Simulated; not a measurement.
## MnBr₄: a first pass over candidate cells

All numbers below come from DFT PBE, scalar-relativistic, plane waves, PAW. Each cell gets a short relaxation within its symmetry: 420 eV, a coarse mesh through Γ, smearing of 0.15 eV, at most 16 steps to 0.08 eV/Å and 0.8 GPa. Magnetic atoms start with parallel moments. Energies are free energies per atom, good to about 0.1 eV/atom between metallic cells, end volumes are rough, and groups of ends are read at 0.1 Å.

The candidates are structure types from databases with the species swapped and random cells on Wyckoff sites, with guessed sizes. Not shown: 3 further candidates, unfinished, in doubt or set aside.

| # | made from | sites | V start (Å³/atom) |
| --- | --- | --- | --- |
| 1 | random sites (P6/mmm) | Mn 1a; Br 4h | 36.8 |
| 2 | random sites (Pm-3m) | Mn 1a; Br 1b, 3d | 36.2 |
| 3 | random sites (R-3m) | Mn 3a; Br 6c, 6c | 32.6 |
| 4 | FeCl4 cell (Cmmm) | Mn 2c; Br 4j, 4g | 29.4 |
| 5 | random sites (P6_3/mmc) | Mn 2c; Br 6g, 2d | 35.1 |
| 6 | OsCl4 cell (Cmmm) | Mn 2a; Br 4j, 4g | 27.2 |
| 7 | random sites (Cmmm) | Mn 2d; Br 2a, 4i, 2c | 36.9 |
| 8 | random sites (Cmmm) | Mn 2b; Br 4g, 4f | 31.1 |
| 9 | random sites (R-3m) | Mn 3a; Br 9e, 3b | 33.0 |
| 10 | random sites (P6/mmm) | Mn 1b; Br 3f, 1a | 29.3 |
| 11 | random sites (Pm-3m) | Mn 1b; Br 3c, 1a | 32.8 |
| 12 | random sites (P6/mmm) | Mn 2c; Br 6l, 2d | 32.3 |
| 13 | random sites (Im-3m) | Mn 2a; Br 8c | 35.6 |
| 14 | CrAu4 cell (I4/m) | Mn 2a; Br 8h | 27.9 |
| 15 | random sites (I4/mmm) | Mn 2a; Br 4c, 4e | 28.6 |
| 16 | random sites (P3m1) | Mn 1b; Br 3d, 1b | 31.7 |
| 17 | random sites (P4/mmm) | Mn 1c; Br 4k | 32.2 |
| 18 | random sites (P-43m) | Mn 1a; Br 4e | 32.5 |
| 19 | random sites (I-4m2) | Mn 2b; Br 8i | 34.2 |
| 20 | random sites (Fd-3m) | Mn 8a; Br 32e | 35.3 |
| 21 | SrGa4 cell (I4/mmm) | Mn 2a; Br 4e, 4d | 30.2 |
| 22 | random sites (P6/mmm) | Mn 1a; Br 3f, 1b | 28.7 |

**Question.** Which candidates end lowest after the short relaxation, and how do the others rank?

**Answer.** The lowest end has space group Cmmm (No. 65) and 32.6 Å³/atom; only candidate 6 reaches it. The lowest start before relaxing, candidate 6, is that one. 6 other ends lie within 0.1 eV/atom of it, so the top isn't resolved yet.

```tsv
#	E start (eV/atom)	E end (eV/atom)	end group	V end (Å³/atom)	finished	same end as
6	0.02	0.00	Cmmm	32.6	yes	-
4	0.04	0.00	Cmmm	33.4	yes	-
18	3.99	0.02	P-43m	38.8	yes	-
20	2.21	0.02	Fd-3m	37.3	yes	-
19	2.26	0.04	I-4m2	51.7	stopped early	-
12	1.32	0.08	P6/mmm	46.9	yes	-
15	0.23	0.09	I4/mmm	31.7	yes	-
14	0.81	0.12	I4/m	24.8	stopped early	-
2	0.44	0.26	Pm-3m	27.3	yes	-
11	0.35	0.26	Pm-3m	27.5	yes	2
3	0.63	0.27	R-3m	37.0	yes	-
22	0.72	0.31	P6/mmm	31.5	yes	-
17	3.35	0.40	P4/mmm	30.9	yes	-
16	4.90	0.41	P6mm	35.2	stopped early	-
13	0.54	0.42	Im-3m	28.7	yes	-
5	0.87	0.48	P6_3/mmc	37.6	yes	-
8	0.86	0.53	Cmmm	34.9	yes	-
7	0.94	0.60	Cmmm	30.3	stopped early	-
21	1.36	0.80	I4/mmm	25.4	stopped early	-
1	0.87	0.83	P6/mmm	39.6	yes	-
10	3.76	0.89	P6/mmm	31.3	stopped early	-
9	0.96	0.95	R-3m	34.3	yes	-
```

Energies count from the lowest end; groups are read at 0.1 Å. Cells stopped early, at the step cap or the time limit, are upper bounds. Ends are matched loosely, so a merged end can be a slightly distorted copy, and ends listed apart can be strained forms of one structure.

Weakly bound directions are ill-defined at this level, which has no dispersion term (Cmmm at 32.6 Å³/atom, Cmmm at 33.4 Å³/atom, P-43m, Fd-3m), and this can change margins and order among such cells. No Hubbard U is applied to the 3d shell of Mn. Other magnetic orders may lie lower. The runs shown took about 46 CPU minutes on Arm Neoverse N1, a shared host. Some candidate types were left out of the draw beforehand, so a known form may be missing.
